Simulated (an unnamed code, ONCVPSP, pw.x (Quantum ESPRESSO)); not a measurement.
# Equation-of-state test of one ONCV potential (hydrogen)

- Element: hydrogen
- Generator: ONCVPSP 4.0.1
- Type: optimised norm-conserving Vanderbilt (ONCV)
- Functional: PBE
- Relativity: scalar-relativistic
- Frozen core: none
- Valence charge: 1
- Reference configuration: 1s1
- Partial waves: 1s: rc 0.90 bohr, ncon 3, nbas 7, qcut 7 1/bohr, 2 projectors, debl 3.3 Ha; p scattering state at 0.32 Ha: rc 0.70 bohr, ncon 5, nbas 10, qcut 10.7 1/bohr, 2 projectors, debl 2.5 Ha
- Local potential: polynomial inside 0.60 bohr (lpopt 4, dvloc0 6 Ha)
- Core correction: none

Atomic tests: cutoffs needed: 18 Ha and 29 Ha (the cutoffs (Ha) at which the residual kinetic energy of the hardest occupied pseudo-wave falls to 1 and 0.1 mHa per electron); ghost test: no bound ghost flagged; no localised positive-energy state flagged.

Crystal test: bcc H in pw.x 7.5, no spin, 18³ k-points, Fermi–Dirac smearing 0.01 Ry, cutoffs 70/280 Ry. The reference is all-electron LAPW (unnamed code) with the same functional, mesh and smearing; V0 and B0 come from Birch–Murnaghan fits to the pressures at five volumes. Errors are pseudo minus all-electron; Δ is the rms difference of the E(V) curves that follow from these fits, minima aligned, over ±6 % about the mean V0. Mesh and smearing are coarse, so the numbers serve the comparison and aren't converged zero-temperature values; the lattice is a test structure that the element need not adopt.

```csv
V (Å³/atom),P all-electron (GPa),P pseudo (GPa)
2.881,3.34,2.47
2.957,0.38,-0.43
3.033,-2.27,-3.04
3.109,-4.64,-5.37
3.185,-6.78,-7.47
```

All-electron: a0 = 1.811 Å (V0 = 2.97 Å³/atom), B0 = 107.8 GPa.

Pseudopotential: mean pressure error (GPa): -0.77; a0 (Å): 1.806; a0 error (%): -0.25; B0 error (%): +0.8; Δ (meV/atom): 0.5.

Question: At the middle volume, how do free energy and pressure move when the wave cutoff is lowered (ecutrho kept at four times it)?

Answer:

```
cutoff (Ry)  shift of F (meV/atom)  shift of P (GPa)
         32                  +34.9             -4.78
         42                   +8.5             -1.90
         56                   +0.5             -0.23
```

The run at the middle volume (195 k-points, 3 iterations) took about 2.8 s on one core of a shared host (Intel(R) Xeon(R) Processor @ 2.60GHz, 24 threads, 32 GiB, load 17).
